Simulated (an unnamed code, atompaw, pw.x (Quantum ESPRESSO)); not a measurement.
# From atom to crystal: PAW (atompaw) potential for silicon (Si)

atompaw 4.2.0.5 input, output lines left out:

```
Si 14
GGA-PBE scalarrelativistic loggrid 1500 logderivrange -3 5 201
3 3 0 0 0 0
3 1 2
0 0 0
c
c
v
c
v
2
2.15 1.85 1.80 1.75
y
1
n
y
3.1
n
y
0.05
n
custom polynom2 7 10 vanderbiltortho besselshape
bessel
2.15
1.35
2.15
2.15
1.95
```

Crystal test: sc Si in pw.x 7.5, no spin, 13³ k-points, Fermi–Dirac smearing 0.01 Ry, cutoffs 40/400 Ry. The reference is all-electron LAPW (unnamed code) with the same functional, mesh and smearing; V0 and B0 come from Birch–Murnaghan fits to the pressures at five volumes. Errors are pseudo minus all-electron; Δ is the rms difference of the E(V) curves that follow from these fits, minima aligned, over ±6 % about the mean V0. Mesh and smearing are coarse, so the numbers serve the comparison and aren't converged zero-temperature values; the lattice is a test structure that the element need not adopt.

All-electron: a0 = 2.536 Å (V0 = 16.31 Å³/atom), B0 = 99.3 GPa.

Task: How far does the potential miss the all-electron equation of state?

Result: mean pressure error (GPa): +0.25; a0 (Å): 2.538; a0 error (%): +0.08; B0 error (%): +0.2; Δ (meV/atom): 0.9.

| V (Å³/atom) | P all-electron (GPa) | P pseudo (GPa) |
| --- | --- | --- |
| 15.506 | 5.60 | 5.92 |
| 15.914 | 2.57 | 2.85 |
| 16.322 | -0.08 | 0.16 |
| 16.730 | -2.40 | -2.18 |
| 17.138 | -4.42 | -4.23 |

Task: At the middle volume, how do free energy and pressure move when the wave cutoff is lowered (ecutrho held at 400 Ry)?

Result:

```csv
cutoff (Ry),shift of F (meV/atom),shift of P (GPa)
18,+2.8,-0.09
24,+0.1,-0.01
32,+0.0,-0.00
```

The run at the middle volume (84 k-points, 13 iterations) took about 6.9 s on one core of a shared host (Intel(R) Xeon(R) Platinum 8375C CPU @ 2.90GHz, 128 threads, 992 GiB, load 32).
